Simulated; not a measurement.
NaLaS2, ordered on the rocksalt lattice (P4/mmm) with 4 atoms a cell, relaxed with r2SCAN, was run in a plane-wave code under altered settings. All numbers are computed, without spin polarisation but where a row says otherwise.

```xyz
4
Lattice="4.1965 0.0000 0.0000 0.0000 4.1965 0.0000 0.0000 0.0000 5.6530" Properties=species:S:1:pos:R:3 pbc="T T T"
Na    0.0000    0.0000    0.0000
S     0.0000    0.0000    2.8265
La    2.0982    2.0982    2.8265
S     2.0982    2.0982    0.0000
```

The base run's other keys:
```yaml
kpoints:
  mp_grid: { grid: [4, 4, 2] }
hamiltonian:
  xc: hse06
scf:
  occupations: { method: fixed }
  n_extra_bands: 5
```

It takes 15 iterations with 1927 plane waves at 420 eV and 12 k points, and leaves a mean stress of +0.02 GPa. The gap over this mesh is 1.478 eV. It ran on 4 threads of Arm Neoverse V1 (shared host).

Outcomes, with energy and stress as changes against the base:

| setting | outcome | ΔF (meV/atom) | Δ mean stress (GPa) | gap on the mesh (eV) | iterations | wall time |
| --- | --- | --- | --- | --- | --- | --- |
| PBE hybrid, exx coeff 1.0, omega 0.1 1/Å | converged | – | -1.8 | 5.650 | 21 | 18 s |
| PBE hybrid, exx coeff 0.35, unscreened | converged | – | -0.3 | 2.802 | 18 | 16 s |
| scf.mixing.ndim: 1 | converged | 0.0 | 0.0 | 1.478 | 22 | 15 s |

A dash marks a value that wasn't obtained or can't be compared. Stress is positive in compression. The base took 14 s. The base's mesh is coarse for a hybrid, so its own values aren't converged.

- PBE hybrid, exx coeff 1.0, omega 0.1 1/Å. That is 100 % exact exchange, screened with ω = 0.1 1/Å, against HSE06's 25 % screened at 0.208 1/Å. The mean stress moves by -1.8 GPa and the gap on the mesh by +4.171 eV (to 5.650). Totals of different functionals aren't comparable. The program warns that on this mesh the truncation of the exchange isn't bounded, so part of the change can be an error of the mesh.
- PBE hybrid, exx coeff 0.35, unscreened. That is 35 % exact exchange, at all ranges, against HSE06's 25 % screened at 0.208 1/Å. The mean stress moves by -0.3 GPa and the gap on the mesh by +1.323 eV (to 2.802). Totals of different functionals aren't comparable.

Within 1 meV an atom, 0.1 GPa and 0.005 eV of the base stay: scf.mixing.ndim: 1.

Spin-orbit coupling is left out.

The stress of a hybrid is loosely converged in these runs.

The meshes of the hybrids are coarse, so their gaps aren't converged to the digits shown.
